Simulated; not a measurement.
**Electric field gradients in NbN under strain**

The cell is a COD entry, relaxed with PBE at fixed cell and then changed (z compressed by 1 %, ions relaxed).

```
Nb N
1.0
     2.96700    0.00000    0.00000
    -1.48350    2.56950    0.00000
     0.00000    0.00000    5.48262
Nb N
2 2
Direct
  0.33333 0.66667 0.25000
  0.66667 0.33333 0.75000
  0.00000 0.00000 0.00000
  0.00000 0.00000 0.50000
```

Atom numbers follow the list; atoms alike are taken as one site, whose name carries the number of the first.

Method: Kohn–Sham DFT, PBE, plane waves and PAW, scalar-relativistic, collinear spin, 420 eV cutoff, Γ-centred 18×18×9 k-points, Fermi–Dirac smearing 0.05 eV. Start moments as typed (μB): 2 on each Nb, none on the rest.

C_Q = eQV_zz/h, which is 24.18 MHz for Q = 1 b and V_zz = 10²¹ V/m²; η = (V_xx − V_yy)/V_zz. Directions are in the Cartesian axes of the cell vectors above, for the atom listed; none is given where the gradient is under 0.02 or η is above 0.95.

```json
{"site": "Nb", "first atom": "1", "first shell": "6 N at 2.19 Å", "V_zz (10²¹ V/m²)": "3.73", "η": "0.00", "direction of V_zz (x, y, z)": "0.00 0.00 1.00"}
{"site": "N", "first atom": "3", "first shell": "6 Nb at 2.19 Å", "V_zz (10²¹ V/m²)": "-0.95", "η": "0.00", "direction of V_zz (x, y, z)": "0.00 0.00 1.00"}
```

An axis of threefold or higher order runs through Nb and N, so V_zz lies along it and η is zero.

The run finds no gap above 0.1 eV (a metal, or nearly one), so the gradients can move by 10 % or more with the k-mesh. Without spin–orbit coupling (the program notes it for Nb) the gradients can shift by some per cent, and by up to a factor of two, as the program warns. At this changed cell the PBE pressure is 9 GPa. The start moments die out, and the run ends without spin.

The run behind this (4 atoms in its input) took 18 s on one thread of AMD EPYC 9R14 (Zen 4), with a peak memory of 0.66 GiB. The command was `dft run input.yaml --threads 1 --pin off --max-ram 3072MiB --backend cpu --events-out ev --progress --plain --runs-dir out`. The host was shared, and the program was a development build.
